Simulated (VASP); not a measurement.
Wanted: the native input for a VASP 6.6.1 run.

| Item | Value |
| --- | --- |
| Task | single point |
| Functional | PBE |
| Potentials or basis | VASP PAW PBE potentials, release 64 (Si, S) |
| Cutoff | 520 eV |
| k mesh | 6 × 6 × 1 |
| Occupations | gaussian, width 0.1 eV |
| Spin | no spin polarisation |
| Dipole correction | yes |
| Further INCAR settings | ALGO = Normal; EDIFF = 1e-06; NBANDS = 15 |

The structure of SiS2 lies in POSCAR:

```
SiS2
1.0
    3.5153775900      0.0000000000      0.0000000000
   -1.7576888000      3.0444061700      0.0000000000
    0.0000000000      0.0000000000     18.0000000000
Si S
1 2
Direct
    0.0000000000      0.0000000000      0.4692063300
    0.0000000000      0.0000000000      0.5842514100
    0.6666666700      0.3333333300      0.4157485900
```

The cell was built by a generator and needn't be a form met in nature.

The cell isn't the ideal one: species swapped into a sheet of the AlSe2 type.

One way to write it, as run:

INCAR

```
  PREC = Accurate
  ENCUT = 520
  EDIFF = 1E-6
  ISMEAR = 0
  SIGMA = 0.1
  LREAL = False
  LASPH = True
  NELM = 100
  ALGO = Normal
  ISIF = 2
  LWAVE = False
  LCHARG = False
  LDIPOL = True
  IDIPOL = 3
  DIPOL = 0.5 0.5 0.490
  GGA = PE
  NBANDS = 15
```

KPOINTS

```
Automatic mesh
0
Gamma
  6 6 1
```

Potentials or basis: VASP PAW PBE potentials, release 64 (Si, S).

Command:

```console
$ cat potpaw_PBE.64/Si/POTCAR potpaw_PBE.64/S/POTCAR > POTCAR
$ mpirun -np 1 vasp_std > vasp.out
```

Results of the run:

* Largest force: 2.844 eV/Å
* Band gap on the k mesh: none (metal or under the smearing width)

Run time: 24 s on 1 thread of Intel(R) Xeon(R) 6975P-C (Granite Rapids), on a shared host, peak memory 0.31 GiB.
